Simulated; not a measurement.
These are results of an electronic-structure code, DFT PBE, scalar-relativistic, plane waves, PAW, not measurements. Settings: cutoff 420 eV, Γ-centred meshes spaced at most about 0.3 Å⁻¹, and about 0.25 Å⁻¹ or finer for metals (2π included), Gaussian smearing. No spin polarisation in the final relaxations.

All energies are static (0 K, no zero-point motion).

Two forms of ScGaS were relaxed alike.

A.

Space group P4/mmm (No. 123). a = 4.104 Å, b = 4.104 Å, c = 4.772 Å, α = 90.00°, β = 90.00°, γ = 90.00°
| atom | site | symmetry | x | y | z |
| --- | --- | --- | --- | --- | --- |
| Sc | 1a | 4/mmm | 0.0000 | 0.0000 | 0.0000 |
| Ga | 1c | 4/mmm | 0.5000 | 0.5000 | 0.0000 |
| S | 1b | 4/mmm | 0.0000 | 0.0000 | 0.5000 |

B.

Space group P6_3/mmc (No. 194). a = 4.321 Å, b = 4.321 Å, c = 7.042 Å, α = 90.00°, β = 90.00°, γ = 120.00°
```csv
atom,site,symmetry,x,y,z
Sc,2a,-3m.,0.0000,0.0000,0.0000
Ga,2d,-6m2,0.3333,0.6667,0.7500
S,2c,-6m2,0.3333,0.6667,0.2500
```

Question: Which is lower in energy, and by how much?

Answer: A is lower, by 64 meV/atom. A has space group P4/mmm (No. 123), 26.8 Å³/atom and no gap on its mesh; B has space group P6_3/mmc (No. 194), 19.0 Å³/atom and no gap. Counting S atoms around Ga and Sc (those within 1.25 times the shortest such distance or 1.15 times the sum of covalent radii, 1.27 where that leaves under three; the shortest distance is added where it exceeds 1.18 times the sum of covalent radii), A has Sc 2, Ga 8 from 3.8 Å and B has Sc 6, Ga 3. The lower one is the more open, so pressure narrows the difference. In A, Sc has 2 S at 2.39 Å and 4 Ga at 2.90 Å; Ga is surrounded by 4 Sc at 2.90 Å; S is surrounded by 2 Sc at 2.39 Å. In B, around Sc lie 6 Ga at 3.05 Å, 6 S at 3.05 Å and 2 Sc at 3.52 Å; Ga has 3 S at 2.49 Å and 6 Sc at 3.05 Å; S is surrounded by 3 Ga at 2.49 Å and 6 Sc at 3.05 Å. Both come from invented guesses. A third cell relaxed alike, in P4/nmm, lies 0.68 eV/atom below the lower of the two.

Cells relaxed within their symmetry can be saddle points.

Cost: 3 of the runs behind this (PBE cell relaxation; inputs of 3 to 6 atoms) needed 1.9 to 7.6 min of wall time each, on one thread of Intel Xeon at 2.5 GHz (Skylake/Cascade Lake). Launch command: `dft run input.yaml --threads 1 --pin off --max-ram 2560MiB --backend cpu --events-out ev --progress --plain --runs-dir out`. The hosts were shared, so the times are rough. The program was a development build.
